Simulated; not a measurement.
Level of theory: DFT PBE, scalar-relativistic, plane waves, PAW. Settings: cutoff 420 eV, Γ-centred meshes spaced at most about 0.3 Å⁻¹, and about 0.25 Å⁻¹ or finer for metals (2π included), Gaussian smearing. No spin polarisation in the final relaxations.

These are static total energies at zero pressure. All come from trial cells, and lower structures may exist.

Problem. These unrelaxed guesses for Si3Te are each relaxed within their symmetry. Order them by the energy at which they end, lowest first.
A.

```
CELL_PARAMETERS angstrom
6.27737 0.00000 0.00000
-3.13868 5.43636 0.00000
0.00000 0.00000 5.06715
ATOMIC_POSITIONS crystal
Si 0.83300 0.66600 0.25000
Si 0.16700 0.83300 0.75000
Si 0.33400 0.16700 0.25000
Si 0.16700 0.33400 0.75000
Si 0.83300 0.16700 0.25000
Si 0.66600 0.83300 0.75000
Te 0.33333 0.66667 0.25000
Te 0.66667 0.33333 0.75000
```

B.

```
CELL_PARAMETERS angstrom
3.06620 0.00000 0.00000
0.00000 3.06620 0.00000
0.00000 0.00000 8.29167
ATOMIC_POSITIONS crystal
Si 0.00000 0.00000 0.50000
Si 0.50000 0.50000 0.22612
Si 0.50000 0.50000 0.77388
Te 0.00000 0.00000 0.00000
```

C.

```
CELL_PARAMETERS angstrom
4.20638 0.00000 0.00000
0.00000 4.20638 0.00000
0.00000 0.00000 3.84465
ATOMIC_POSITIONS crystal
Si 0.00000 0.50000 0.50000
Si 0.50000 0.00000 0.50000
Si 0.50000 0.50000 0.00000
Te 0.00000 0.00000 0.00000
```

D.

```
CELL_PARAMETERS angstrom
4.20858 0.00000 0.00000
-2.10429 3.64474 0.00000
0.00000 0.00000 5.71093
ATOMIC_POSITIONS crystal
Si 0.50000 0.00000 0.50000
Si 0.00000 0.50000 0.50000
Si 0.50000 0.50000 0.50000
Te 0.00000 0.00000 0.50000
```

Solution. A (ends in P6_3/mmc, 0 meV/atom), B (ends in P4/mmm, 119 meV/atom), D (ends in P6/mmm, 240 meV/atom), C (ends in P4/mmm, 283 meV/atom). Even the lowest end lies +0.41 eV/atom against the elements.

No dispersion correction is applied, so the spacing and binding between layers, chains or molecules are poorly described (P4/mmm at 20.6 Å³/atom), and this can change margins and order among such cells. These runs have no spin–orbit coupling, which can matter for Te. Cells relaxed within their symmetry can be saddle points. Some types were kept out of the candidates beforehand, so the set may lack a known form.

Cost: 4 of the runs behind this (PBE cell relaxation; inputs of 4 to 8 atoms) needed 36 s to 3.1 min of wall time each, on one thread of Arm Neoverse V2. Launch command: `dft run input.yaml --threads 1 --pin off --max-ram 2560MiB --backend cpu --events-out ev --progress --plain --runs-dir out`. The hosts were shared, so the times are rough. The program was a development build.
